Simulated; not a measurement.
Sn2Ge3Te5 (I4/mmm) at 2 levels of theory

One geometry, relaxed with PBE; plane waves with PAW potentials, scalar-relativistic. No spin polarisation. Gaps are the least over mesh and band path; pressure is positive in compression.

```
CELL_PARAMETERS angstrom
-2.18893 2.18893 15.45927
2.18893 -2.18893 15.45927
2.18893 2.18893 -15.45927
ATOMIC_POSITIONS crystal
Sn 0.60045 0.60045 0.00000
Sn 0.39955 0.39955 0.00000
Ge 0.79785 0.79785 0.00000
Ge 0.20215 0.20215 0.00000
Ge 0.00000 0.00000 0.00000
Te 0.70368 0.70368 0.00000
Te 0.09926 0.09926 0.00000
Te 0.50000 0.50000 0.00000
Te 0.90074 0.90074 0.00000
Te 0.29632 0.29632 0.00000
```

| level | cutoff (eV) | k mesh | gap (eV) | pressure (GPa) |
| --- | --- | --- | --- | --- |
| PBE | 420 | 12×12×12 | 0.14 | 0.0 |

**Question.** What comes out on the same cell with r2SCAN?

**Answer.**
```csv
level,cutoff (eV),k mesh,gap (eV),pressure (GPa)
r2SCAN,500,12×12×12,0.04,-0.9
```

Spin-orbit coupling matters for the bands of heavy elements and is left out.

The cell was found from a structure generator's guess, not taken from experiment.

Wall-clock times with 10 atoms in the input, where recorded: PBE single point, 3.6 min; PBE cell relaxation, 5.2 min; r2SCAN single point, 8.5 min. They ran on 4 threads of Arm Neoverse V2. Each time covers all that its run computed. The hosts were shared, so the times are rough. The program was a development build.
